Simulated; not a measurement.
A relaxed cell of Mg2TiMnC6N6 is given with its symmetry left out. The cell was found from a structure generator's guess, not taken from experiment.

Level of theory: DFT PBE, scalar-relativistic, plane waves, PAW. Cutoff 420 eV, Γ-centred mesh, Gaussian smearing, collinear spin.

```yaml
crystal:
  lattice:
    - [0.00000, 5.13174, 5.13174]
    - [5.13174, 0.00000, 5.13174]
    - [5.13174, 5.13174, 0.00000]
  atoms:
    - { symbol: Mg, position: [0.25000, 0.25000, 0.25000] }
    - { symbol: Mg, position: [0.75000, 0.75000, 0.75000] }
    - { symbol: Ti, position: [0.50000, 0.50000, 0.50000] }
    - { symbol: Mn, position: [0.00000, 0.00000, 0.00000] }
    - { symbol: C, position: [0.81542, 0.18458, 0.18458] }
    - { symbol: C, position: [0.18458, 0.81542, 0.18458] }
    - { symbol: C, position: [0.18458, 0.18458, 0.81542] }
    - { symbol: C, position: [0.18458, 0.81542, 0.81542] }
    - { symbol: C, position: [0.81542, 0.18458, 0.81542] }
    - { symbol: C, position: [0.81542, 0.81542, 0.18458] }
    - { symbol: N, position: [0.69962, 0.30038, 0.30038] }
    - { symbol: N, position: [0.30038, 0.69962, 0.30038] }
    - { symbol: N, position: [0.30038, 0.30038, 0.69962] }
    - { symbol: N, position: [0.30038, 0.69962, 0.69962] }
    - { symbol: N, position: [0.69962, 0.30038, 0.69962] }
    - { symbol: N, position: [0.69962, 0.69962, 0.30038] }
```

Energies over the elements count from the elements' standard structures at the same level (N₂ as a molecule), with no fitted energy shifts.

Question: What space group does it have?

Answer: Fm-3m (No. 225). Conventional cell: a = 10.263 Å. Around Mg lie 12 N at 3.67 Å and 12 C at 3.69 Å (long against covalent radii, as for large ions); around Ti lie 6 N at 2.05 Å; Mn has 6 C at 1.89 Å; C has 1 N at 1.19 Å, 1 Mn at 1.89 Å, 4 C at 2.68 Å, 1 Ti at 3.24 Å, 4 N at 3.62 Å, 4 Mg at 3.69 Å, 1 C at 3.79 Å and 4 N at 3.83 Å; around N lie 1 C at 1.19 Å, 1 Ti at 2.05 Å, 4 N at 2.90 Å, 1 Mn at 3.08 Å, 4 C at 3.62 Å, 4 Mg at 3.67 Å and 4 C at 3.83 Å.

Question: How far does it lie from the elements in energy?

Answer: +0.15 eV/atom. The separate elements lie lower, so it is unstable against them.

Question: Is it a metal?

Answer: Yes, bands cross the Fermi level on the 6×6×6 mesh.

Question: Which magnetic moments does it keep?

Answer: 0.06 μB per atom net, the space between the atoms included; by site: Mg 0.4 (×2); Ti -0.1 μB.

Question: From what recipe could a structure generator have reached it?

Answer: One such recipe: cyanide-bridged rock-salt net of two metals, 2 guest cations a cell (Fm-3m, No. 225). Other recipes can lead to the same cell.

The last run used collinear spin, a 6×6×6 mesh for its 16-atom cell and Gaussian smearing of 0.10 eV. In such compounds of Mn and Ti a zero gap at this level may well be an artefact, since no Hubbard U is applied. The reference form of C is held partly by dispersion forces, which this level lacks. Another magnetic order may lie lower. Symmetry constrained the relaxation, so the result can be a saddle point.

Wall time of the runs with 16 atoms in the input, where recorded: PBE single point, 21 s; PBE cell relaxation (2 runs), 59 s to 1.9 min each. They ran on one thread of Intel Xeon 6975P-C (Granite Rapids). Launch command: `dft run input.yaml --threads 1 --pin off --max-ram 2560MiB --backend cpu --events-out ev --progress --plain --runs-dir out`. The times give a sense of scale, and aren't a controlled comparison. The hosts were shared, and the program was a development build.
